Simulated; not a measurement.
The calculation used an electronic-structure code, DFT PBE, scalar-relativistic, plane waves, PAW. All cells share a 420 eV cutoff and Γ-centred k meshes spaced at most about 0.3 Å⁻¹ (2π included). Spin is collinear.

All energies are static (0 K, no zero-point motion).

Two relaxed structures of CoCuC₆N₆:

1. (parallel moments up to 1.1 μB)

```cif
data_structure
_symmetry_space_group_name_H-M 'Fm-3m'
_symmetry_Int_Tables_number 225
_cell_length_a 10.0596
_cell_length_b 10.0596
_cell_length_c 10.0596
_cell_angle_alpha 90.000
_cell_angle_beta 90.000
_cell_angle_gamma 90.000
_cell_volume 1017.97
loop_
_atom_site_label
_atom_site_type_symbol
_atom_site_symmetry_multiplicity
_atom_site_Wyckoff_symbol
_atom_site_fract_x
_atom_site_fract_y
_atom_site_fract_z
_atom_site_occupancy
Co1 Co 4 a 0.00000 0.00000 0.00000 1
Cu1 Cu 4 b 0.50000 0.00000 0.00000 1
C1 C 24 e 0.18625 0.00000 0.00000 1
N1 N 24 e 0.30182 0.00000 0.00000 1
```

2. (parallel moments up to 0.8 μB)

```cif
data_structure
_symmetry_space_group_name_H-M 'Fm-3m'
_symmetry_Int_Tables_number 225
_cell_length_a 10.1567
_cell_length_b 10.1567
_cell_length_c 10.1567
_cell_angle_alpha 90.000
_cell_angle_beta 90.000
_cell_angle_gamma 90.000
_cell_volume 1047.75
loop_
_atom_site_label
_atom_site_type_symbol
_atom_site_symmetry_multiplicity
_atom_site_Wyckoff_symbol
_atom_site_fract_x
_atom_site_fract_y
_atom_site_fract_z
_atom_site_occupancy
Co1 Co 4 b 0.50000 0.00000 0.00000 1
Cu1 Cu 4 a 0.00000 0.00000 0.00000 1
C1 C 24 e 0.20044 0.00000 0.00000 1
N1 N 24 e 0.31483 0.00000 0.00000 1
```

Question: Which placement of the atoms is lower in energy, and by how much?

Answer: Cell 1 is lower, by 106 meV/atom. The two share one framework of sites and differ in which element sits where. Cell 1 has space group Fm-3m (No. 225), 18.2 Å³/atom and a gap of 0.38 eV on its mesh; cell 2 has space group Fm-3m (No. 225), 18.7 Å³/atom and a gap of 0.51 eV. The shortest distance is 1.16 Å (C–N) in cell 1 and 1.16 Å (C–N) in cell 2. Even the lower one lies +0.54 eV/atom against the reference forms of the elements (uncorrected), so neither is stable at this level. In cell 1, Co is surrounded by 6 C at 1.87 Å; Cu has 6 N at 1.99 Å; C has 1 N at 1.16 Å and 1 Co at 1.87 Å; N has 1 C at 1.16 Å and 1 Cu at 1.99 Å. In cell 2, around Co lie 6 N at 1.88 Å; Cu is surrounded by 6 C at 2.04 Å; around C lie 1 N at 1.16 Å and 1 Cu at 2.04 Å; around N lie 1 C at 1.16 Å and 1 Co at 1.88 Å. Both come from invented guesses.

Kohn–Sham gaps at this level usually fall short of measured ones. Another magnetic order may lie lower. Cells relaxed within their symmetry can be saddle points.
